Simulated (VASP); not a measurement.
# VASP 6.6.1 run: Cu2S

INCAR

```
IBRION = 2
EDIFFG = -5E-3
LREAL = Auto
LASPH = .TRUE.
ISMEAR = -1
ISIF = 3
EDIFF = 1E-7
PREC = Accurate
LCHARG = .FALSE.
LWAVE = .FALSE.
ENCUT = 600
NBANDS = 21
NELM = 50
GGA = CA
NSW = 40
SIGMA = 0.02
```

KPOINTS

```
KPOINTS created by Atomic Simulation Environment
0
Gamma
8 8 8
0 0 0
```

POSCAR

```
S  Cu
 1.0000000000000000
    -0.0000000000000000    2.7885590624002021    2.7885590624002021
     2.7885590624002021   -0.0000000000000000    2.7885590624002021
     2.7885590624002021    2.7885590624002021   -0.0000000000000000
 S   Cu
   1   2
Cartesian
  0.0000000000000000 -0.0000000000000000  0.0000000000000000
  1.3942795312001008  1.3942795312001008  1.3942795312001008
  4.1828385936003016  4.1828385936003016  4.1828385936003016
```

The recommended LDA PAW datasets give the neutral cell 28 valence electrons.

Command

```
mpirun -np 1 vasp_std
```

OSZICAR

```
N       E                     dE             d eps       ncg     rms          rms(c)
DAV:   1     0.196740745302E+03    0.19674E+03   -0.13955E+04  1226   0.221E+03
DAV:   2     0.128181935275E+01   -0.19546E+03   -0.18679E+03  1223   0.350E+02
DAV:   3    -0.150207970583E+02   -0.16303E+02   -0.15544E+02  1558   0.119E+02
DAV:   4    -0.156271714020E+02   -0.60637E+00   -0.60346E+00  1707   0.209E+01
DAV:   5    -0.156442251546E+02   -0.17054E-01   -0.17048E-01  1641   0.303E+00    0.133E+01
DAV:   6    -0.152982310905E+02    0.34599E+00   -0.16643E+01  1466   0.101E+02    0.789E+00
DAV:   7    -0.143158387860E+02    0.98239E+00   -0.42957E+00  1476   0.582E+01    0.310E+00
DAV:   8    -0.143134006734E+02    0.24381E-02   -0.20763E-01  1944   0.792E+00    0.119E+00
DAV:   9    -0.143001341476E+02    0.13267E-01   -0.41992E-02  1674   0.517E+00    0.129E-01
DAV:  10    -0.143002225663E+02   -0.88419E-04   -0.23283E-03  1763   0.475E-01    0.956E-02
...
DAV:   2    -0.145936438993E+02    0.43812E+00   -0.41290E+00  1378   0.582E+01    0.210E+00
DAV:   3    -0.144394911909E+02    0.15415E+00   -0.70495E-01  1398   0.237E+01    0.117E+00
DAV:   4    -0.144189835713E+02    0.20508E-01   -0.41059E-02  1930   0.362E+00    0.416E-01
DAV:   5    -0.144170850821E+02    0.18985E-02   -0.38259E-03  1788   0.717E-01    0.210E-01
DAV:   6    -0.144163853323E+02    0.69975E-03   -0.21720E-03  1931   0.861E-01    0.883E-02
DAV:   7    -0.144163580800E+02    0.27252E-04   -0.23775E-04  1765   0.351E-01    0.390E-02
DAV:   8    -0.144163541801E+02    0.38999E-05   -0.51230E-06  1878   0.422E-02    0.931E-03
DAV:   9    -0.144163535952E+02    0.58494E-06   -0.38564E-06  1959   0.343E-02    0.589E-03
DAV:  10    -0.144163536049E+02   -0.97602E-08   -0.42324E-07  1493   0.639E-03
   3 F= -.14416354E+02 E0= -.14416278E+02  d E =-.116151E+00
```

Standard output (part)

```
POSCAR found type information on POSCAR S Cu
 POSCAR found :  2 types and       3 ions
|     You have a (more or less) 'small supercell' and for smaller cells       |
|     it is recommended to use the reciprocal-space projection scheme!        |
|     The real-space optimization is not efficient for small cells and it     |
|     is also less accurate ...                                               |
|     Therefore, set LREAL=.FALSE. in the INCAR file.                         |
 LDA part: xc-table for (Slater(with rela. corr.)+CA(PZ))
 , standard interpolation
 POSCAR, INCAR and KPOINTS ok, starting setup
 WAVECAR not read
 entering main loop
 curvature:   0.00 expect dE= 0.000E+00 dE for cont linesearch  0.000E+00
 search vector abs. value=  0.309E+00
 bond charge predicted
 trial-energy change:   -0.094549  1 .order   -0.079612   -0.308854    0.149630
 bond charge predicted
 curvature:  -0.33 expect dE=-0.547E-06 dE for cont linesearch -0.547E-06
 trial: gam=-0.00231 g(F)=  0.215E-47 g(S)=  0.165E-05 ort = 0.714E-03 (trialstep = 0.943E+00)
 search vector abs. value=  0.109E-09
 reached required accuracy - stopping structural energy minimisation
```

From OUTCAR

```
k-points           NKPTS =     29   k-points in BZ     NKDIM =     29   number of bands    NBANDS=     21

   NELECT =      28.0000    total number of electrons

   dimension x,y,z NGX =    32 NGY =   32 NGZ =   32
   dimension x,y,z NGXF=    64 NGYF=   64 NGZF=   64

  energy-cutoff  :      600.00
  volume of cell :       39.70
      direct lattice vectors                 reciprocal lattice vectors
    -0.000000000  2.707593492  2.707593492    -0.184665830  0.184665830  0.184665830
     2.707593492  0.000000000  2.707593492     0.184665830 -0.184665830  0.184665830
     2.707593492  2.707593492  0.000000000     0.184665830  0.184665830 -0.184665830

 k-points in reciprocal lattice and weights: KPOINTS created by Atomic Simulation Env
   0.00000000  0.00000000  0.00000000       0.002
   0.12500000  0.00000000  0.00000000       0.016
   0.25000000  0.00000000  0.00000000       0.016
   0.37500000  0.00000000  0.00000000       0.016
   0.50000000  0.00000000  0.00000000       0.008
   0.12500000  0.12500000  0.00000000       0.012
   0.25000000  0.12500000  0.00000000       0.047
   0.37500000  0.12500000  0.00000000       0.047
   ...

 E-fermi :   8.2373

 k-point     1 :       0.0000    0.0000    0.0000
  band No.  band energies     occupation
      1      -7.7539      2.00000
      2       1.8907      2.00000
      3       1.8907      2.00000
      4       1.8907      2.00000
      5       3.8562      2.00000
      6       3.8562      2.00000
      7       5.5056      2.00000
      8       5.5056      2.00000
      9       5.5056      2.00000
     10       6.0358      2.00000
     11       6.0358      2.00000
     12       7.4370      2.00000
     13       8.2234      1.33422
     14       8.2234      1.33422
     15       8.2234      1.33422
     16      11.3485      0.00000
     17      11.3485      0.00000
     18      11.3485      0.00000
     19      17.6063      0.00000
     20      18.3119      0.00000
     21      18.3119      0.00000

 k-point     2 :       0.1250    0.0000    0.0000
  band No.  band energies     occupation
      1      -7.6251      2.00000
      2       1.5936      2.00000
      3       1.9304      2.00000
      4       1.9304      2.00000
      5       3.9161      2.00000
      6       3.9161      2.00000
      7       5.4085      2.00000
      8       5.4436      2.00000
      9       5.4436      2.00000
     10       5.9086      2.00000
     11       5.9086      2.00000
     12       7.0361      2.00000
     13       8.0499      1.99983
     14       8.0499      1.99983
     15       8.4759      0.00001
     16      11.3903      0.00000
     17      11.7808      0.00000
     18      11.7808      0.00000
     19      17.1517      0.00000
     20      17.1517      0.00000
     21      18.0881      0.00000

 ...

  Total       -0.0058472     -0.0058472     -0.0058472      0.0000000      0.0000000      0.0000000
  in kB       -0.2359835     -0.2359835     -0.2359835      0.0000000      0.0000000      0.0000000
  external PRESSURE =      -0.2359835 kB  Pullay stress =       0.0000000 kB

 POSITION                                       TOTAL-FORCE (eV/Angst)
 -----------------------------------------------------------------------------------
      0.00000      0.00000      0.00000        -0.000000      0.000000      0.000000
      1.35380      1.35380      1.35380        -0.000000      0.000000     -0.000000
      4.06139      4.06139      4.06139         0.000000     -0.000000      0.000000
 -----------------------------------------------------------------------------------
    total drift:                               -0.000000     -0.000000      0.000000

  FREE ENERGIE OF THE ION-ELECTRON SYSTEM (eV)
  ---------------------------------------------------
  free  energy   TOTEN  =       -14.4163536049 eV

  energy  without entropy=      -14.4162033111  energy(sigma->0) =      -14.41627846
```

| ionic step | ΔE (meV/atom) | volume (Å³) | largest force (eV/Å) | pressure (GPa) | electronic steps |
| --- | --- | --- | --- | --- | --- |
| 1 | 0.0 | 43.37 | 0.000 | -9.35 | 14 |
| 2 | -31.5 | 38.29 | 0.000 | 5.13 | 16 |
| 3 | -38.7 | 39.70 | 0.000 | -0.02 | 10 |

It converged. Results: relaxed cell vector lengths 3.829, 3.829, 3.829 Å; relaxed cell volume 39.70 Å³.

On sound settings the LDA relaxation ends at 39.70 Å³.

The run took about 1.9 min on one core of a shared host (Intel Xeon Platinum 8488C) and held 0.17 GiB at most.
